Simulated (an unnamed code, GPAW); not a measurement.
## A script for ZnCdSe2 (GLLB-SC)

These are simulated results from GPAW 26.7.0, not measurements. The cell was built from a prototype and was relaxed with r2SCAN in plane waves (unnamed code). It may be hypothetical. All runs are without spin polarisation.

The symmetry is R3m (No. 160, trigonal); conventional cell a = 4.159 Å, c = 20.590 Å, 25.70 Å³ an atom. Zn is surrounded by 4 Se at 2.44–2.51 Å; Cd is surrounded by 4 Se at 2.61–2.64 Å; Se is surrounded by 3 Zn at 2.51 Å and 1 Cd at 2.64 Å; Se is surrounded by 1 Zn at 2.44 Å and 3 Cd at 2.61 Å.

GLLB-SC is a model potential. Its fundamental gap is the Kohn-Sham gap plus a derivative discontinuity, which the script evaluates at the band edges among the listed k points. Its total energy isn't variational and serves nothing here.

Input script:

```python
import json
from ase import Atoms
from gpaw import GPAW, PW, FermiDirac

atoms = Atoms(['Zn', 'Cd', 'Se', 'Se'],
              cell=[[2.079438, 1.200564, 6.863176], [-2.079438, 1.200564, 6.863176], [0.0, -2.401129, 6.863176]],
              scaled_positions=[[1.000406, 0.000406, 0.000406], [0.498171, 0.498171, 0.498171], [0.36975, 0.36975, 0.36975], [0.881673, 0.881673, 0.881673]],
              pbc=True)
calc = GPAW(mode=PW(400), xc='GLLBSC', kpts={'size': (6, 6, 6), 'gamma': True},
            occupations=FermiDirac(0.02), maxiter=100, legacy_gpaw=True, txt='gpaw.txt')
atoms.calc = calc
res = {'energy': atoms.get_potential_energy(force_consistent=True)}
res['electrons'] = calc.get_number_of_electrons()
res['k'] = calc.get_ibz_k_points().tolist()
res['levels'] = [calc.get_eigenvalues(kpt=i).tolist() for i in range(len(res['k']))]
points = [[0.0, 0.0, 0.0], [-0.5, -0.5, -0.5], [-0.5, -0.187067, -0.812933], [-0.187067, 0.187067, -0.5], [0.0, 0.0, -0.5], [0.0, 0.343533, -0.343533], [-0.343533, 0.0, -0.656467], [-0.5, 0.0, -0.5]]
bands = calc.fixed_density(kpts=points, symmetry='off', nbands=round(res['electrons']) // 2 + 6, convergence={'bands': -2}, txt='bands.txt')
res['points'] = [bands.get_eigenvalues(kpt=i).tolist() for i in range(len(points))]
homo, lumo = bands.get_homo_lumo()
potential = calc.hamiltonian.xc.response.calculate_discontinuity_potential(homo, lumo)
res['discontinuity'] = bands.hamiltonian.xc.response.calculate_discontinuity(potential)
json.dump(res, open('results.json', 'w'))
print('free energy (eV):', round(res['energy'], 5))
```

Command: `python run.py`.

The log gpaw.txt, trimmed of paths, versions and times, then the last line on the terminal. An iter line gives the energy in eV and the logarithms of the changes of orbitals (plane waves alone) and density (c: converged):

```
___ ___ ___ _ _ _
 |   |   |_  | | | |

 | | | | | . | | | |

 |__ |  _|___|_____|  26.7.0
 |___|_|

Input parameters:
  kpts: {gamma: True,
         size: (6, 6, 6)}
  maxiter: 100
  mode: {ecut: 400.0,
         name: pw}
  occupations: {fixmagmom: False,
                name: fermi-dirac,
                width: 0.02}
  xc: GLLBSC

System changes: positions, numbers, cell, pbc, initial_charges, initial_magmoms

Initialize ...

species:
  Zn:
    name:    Zinc
    Z:       30.0
    valence: 12
    core:    18
    charge:  0.0  # [|e|]
    compensation charges:
      type: gauss
      rc: 0.37  # [Å]
      lmax: 2
    cutoffs:
      filter: 2.14  # [Å]
      core: 2.23  # [Å]
    projectors
    | kind |    occ | energy [eV] | rcut [Å] |

    |------|--------|-------------|----------|

    |   4s |  2.000 |      -8.797 |    1.286 |

    |   4p |  0.000 |      -3.452 |    1.270 |

    |   3d | 10.000 |     -13.837 |    1.180 |

    |    s |        |      18.415 |    1.286 |

    |    p |        |      23.759 |    1.270 |

    |    d |        |      13.374 |    1.180 |

    Using partial waves for Zn as LCAO basis

  Cd:
    name:    Cadmium
    Z:       48.0
    valence: 12
    core:    36
    charge:  0.0  # [|e|]
    compensation charges:
      type: gauss
      rc: 0.38  # [Å]
      lmax: 2
    cutoffs:
      filter: 2.12  # [Å]
      core: 2.62  # [Å]
    projectors
    | kind |    occ | energy [eV] | rcut [Å] |

    |------|--------|-------------|----------|

    |   5s |  2.000 |      -8.047 |    1.191 |

    |   5p |  0.000 |      -3.235 |    1.228 |

    |   4d | 10.000 |     -14.478 |    1.164 |

    |    s |        |      19.165 |    1.191 |

    |    p |        |      23.976 |    1.228 |

    |    d |        |      12.733 |    1.164 |

    Using partial waves for Cd as LCAO basis

  Se:
    name:    Selenium
    Z:       34.0
    valence: 6
    core:    28
    charge:  0.0  # [|e|]
    compensation charges:
      type: gauss
      rc: 0.27  # [Å]
      lmax: 2
    cutoffs:
      filter: 1.77  # [Å]
      core: 2.61  # [Å]
    projectors
    | kind |    occ | energy [eV] | rcut [Å] |

    |------|--------|-------------|----------|

    |   4s |  2.000 |     -19.929 |    0.847 |

    |   4p |  4.000 |      -9.440 |    1.005 |

    |    s |        |       7.282 |    0.847 |

    |    p |        |      17.771 |    1.005 |

    |    d |        |       0.000 |    0.847 |

    Using partial waves for Se as LCAO basis

Reference energy: -333039.691964  # eV

Spin-paired calculation

Convergence criteria:
 Maximum [total energy] change in last 3 cyles: 0.0005 eV / valence electron
 Maximum integral of absolute [dens]ity change: 0.0001 electrons / valence electron
 Maximum integral of absolute [eigenst]ate change: 4e-08 eV^2 / valence electron
 Maximum number of scf [iter]ations: 100
 (Square brackets indicate name in SCF output, whereas a 'c' in
 the SCF output indicates the quantity has converged.)

Symmetries present (total): 2

  ( 1  0  0)  ( 0  1  0)
  ( 0  1  0)  ( 1  0  0)
  ( 0  0  1)  ( 0  0  1)

216 k-points: 6 x 6 x 6 Monkhorst-Pack grid + [1/12,1/12,1/12]
68 k-points in the irreducible part of the Brillouin zone
       k-points in crystal coordinates                weights
   0:     0.00000000    0.00000000    0.00000000          1/216
   1:     0.00000000    0.00000000    0.16666667          2/216
   2:     0.00000000    0.00000000    0.33333333          2/216
   3:     0.00000000    0.00000000    0.50000000          1/216
   4:     0.16666667   -0.16666667    0.00000000          2/216
   5:     0.16666667   -0.16666667    0.16666667          4/216
   6:     0.16666667   -0.16666667    0.33333333          4/216
   7:     0.16666667   -0.16666667    0.50000000          2/216
   8:     0.16666667    0.00000000   -0.33333333          4/216
   9:     0.16666667    0.00000000   -0.16666667          4/216
          ...
  67:     0.50000000    0.50000000    0.50000000          1/216

Wave functions: Plane wave expansion
  Cutoff energy: 400.000 eV
  Number of coefficients (min, max): 1855, 1889
  Pulay-stress correction: 0.000000 eV/Ang^3 (de/decut=0.000000)
  Using FFTW library
  ScaLapack parameters: grid=1x1, blocksize=None
  Wavefunction extrapolation:
    Improved wavefunction reuse through dual PAW basis

Occupation numbers: Fermi-Dirac:
  width: 0.0200  # eV

Eigensolver
   Davidson(niter=2)

Densities:
  Coarse grid: 35*35*35 grid
  Fine grid: 70*70*70 grid
  Total Charge: 0.000000

Density mixing:
  Method: separate
  Backend: msr1
  Linear mixing parameter: 0.05
  old densities: 10
  Width of damping distribution: 1.1
  Damping of long wavelength oscillations: 20

Hamiltonian:
  XC and Coulomb potentials evaluated on a 70*70*70 grid
  Using the GLLBSC Exchange-Correlation functional
  External potential:
    NoExternalPotential

XC parameters: GLLBSC functional being used consists of
  -----------------------------------------------------------------------
  | Weight | Module     | Description                                   |

  -----------------------------------------------------------------------
  |  1.000 | SCREENING  | GGA_X_PBE_SOL with 2 nearest neighbor stencil |

  |  1.000 | RESPONSE   | eps=0.0500 eV                                 |

  |  1.000 | XC         | GGA_C_PBE_SOL with 2 nearest neighbor stencil |

  -----------------------------------------------------------------------

Total number of cores used: 1

Number of atoms: 4
Number of atomic orbitals: 26
Number of bands in calculation: 26
Number of valence electrons: 36
Bands to converge: occupied

... initialized

Initializing position-dependent things.

Density initialized from atomic densities
Creating initial wave functions:
  26 bands from LCAO basis set
Positions:
   0 Zn     2.079438    1.200564    6.871535    ( 0.0000,  0.0000,  0.0000)
   1 Cd    -0.000000   -0.000000   10.257106    ( 0.0000,  0.0000,  0.0000)
   2 Se    -0.000000   -0.000000    7.612978    ( 0.0000,  0.0000,  0.0000)
   3 Se    -0.000000   -0.000001   18.153231    ( 0.0000,  0.0000,  0.0000)

Unit cell:
           periodic     x           y           z      points  spacing
  1. axis:    yes    2.079438    1.200564    6.863176    35     0.1014
  2. axis:    yes   -2.079438    1.200564    6.863176    35     0.1014
  3. axis:    yes    0.000000   -2.401129    6.863176    35     0.1014

  Lengths:   7.271080   7.271080   7.271080
  Angles:   33.235776  33.235776  33.235772

Effective grid spacing dv^(1/3) = 0.1338

iter:   1   -13.558585
iter:   2   -13.827781   -0.94  -1.22
iter:   3   -12.995601   -2.08  -1.12
iter:   4   -12.199706   -1.90  -1.38
iter:   5   -12.152513   -2.54  -1.57
iter:   6   -12.091583   -3.48  -1.80
iter:   7   -12.156885   -3.65  -1.72
iter:   8   -12.170628   -4.55  -1.83
iter:   9   -12.204202   -3.85  -1.89
iter:  10   -12.358374   -3.01  -1.94
iter:  11   -12.364509   -4.36  -2.59
iter:  12   -12.385029   -4.28  -2.87
iter:  13   -12.385396   -5.16  -3.16
iter:  14   -12.385900c  -5.84  -4.12c
iter:  15   -12.385070c  -6.97  -4.37c
iter:  16   -12.384619c  -7.60c -4.50c

Converged after 16 iterations.

Energy contributions relative to reference atoms: (reference = -333039.691964)

Kinetic:       +116.419118
Potential:     -106.846502
External:        +0.000000
XC:             -22.715761
Entropy (-ST):   -0.000000
Local:           +0.758526
SIC:             +0.000000
--------------------------
Free energy:    -12.384619
Extrapolated:   -12.384619

GLLBSC response reference energy: 2.38363 eV (from HOMO)

Showing only first 2 kpts
 Kpt  Band  Eigenvalues  Occupancy
  0    16      2.38363    2.00000
  0    17      2.38363    2.00000
  0    18      3.44287    0.00000
  0    19      5.12105    0.00000

  1    16      2.00839    2.00000
  1    17      2.05958    2.00000
  1    18      4.78400    0.00000
  1    19      6.06134    0.00000

Fermi level: 3.04282

Gap: 1.059 eV
Transition (v -> c):
  (s=0, k=0, n=17, [0.00, 0.00, 0.00]) -> (s=0, k=0, n=18, [0.00, 0.00, 0.00])
No difference between direct/indirect transitions

free energy (eV): -12.38462
```

The gap in the log is over the mesh alone; results.json adds the listed points. GLLB-SC gives a gap of 1.51 eV (1.059 eV Kohn-Sham over the listed points plus 0.453 eV discontinuity). On the same cell, plane-wave PBE (unnamed code, 8×8×8 k points and the special points) gives a gap of 0.69 eV and r2SCAN a gap of 1.20 eV; on shared hosts these took about 24 and 68 core-seconds on the 4-atom cell. Semilocal gaps usually lie below measured ones.

The runs are scalar-relativistic, without spin-orbit coupling.
